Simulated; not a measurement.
# CsBr: levels with and without spin–orbit coupling

```yaml
crystal:
  lattice:
    - [0.00000, 3.69216, 3.69216]
    - [3.69216, 0.00000, 3.69216]
    - [3.69216, 3.69216, 0.00000]
  atoms:
    - { symbol: Cs, position: [0.00000, 0.00000, 0.00000] }
    - { symbol: Br, position: [0.50000, 0.50000, 0.50000] }
```

Atoms are numbered in the order listed.

The cell was built from the rocksalt type and relaxed in the same program, and has space group Fm-3m; it needn't be a known or the stable phase.

Methods: DFT, PBE, all-electron LAPW, scalar-relativistic; DFT, PBE, all-electron LAPW, Dirac equation with spin-orbit coupling.

Settings: a Γ-centred 10×10×10 k mesh, Fermi–Dirac smearing of 0.03 eV, basis error target 1 meV/atom, no spin polarisation.

Levels between -6 and 4 eV, each run counted from its own valence-band top. Scalar levels are listed once for both spins; with the coupling every spinor state is counted. Levels near the edges of the range can cross them.

Question: At Γ (0.000, 0.000, 0.000) the scalar-relativistic levels are 0.00 (×3). What are they with spin–orbit coupling?

Answer: -5.85 (×4), -0.50 (×2), 0.00 (×4).

Question: At U (0.625, 0.250, 0.625) the scalar-relativistic levels are -0.29, -0.17, -0.12. What are they with spin–orbit coupling?

Answer: -5.94 (×2), -0.64 (×2), -0.25 (×2), -0.19 (×2).

Question: At W (0.500, 0.250, 0.750) the scalar-relativistic levels are -0.37, -0.10 (×2). What are they with spin–orbit coupling?

Answer: -5.93 (×2), -0.67 (×2), -0.24 (×2), -0.17 (×2).

Question: Without the coupling the gap is 4.28 eV, direct at Γ. And with it?

Answer: 4.12 eV, direct at Γ.

Cost: of two timed runs behind this (inputs of 2 atoms), the shorter took 15 s of wall time and the longer 2.2 min, on one thread (processor not recorded). Launch command of the longer: `dft run input.yaml --threads 1 --pin off --max-ram 2048MiB --backend cpu --events-out ev --progress --plain --runs-dir out`. The program was a development build.
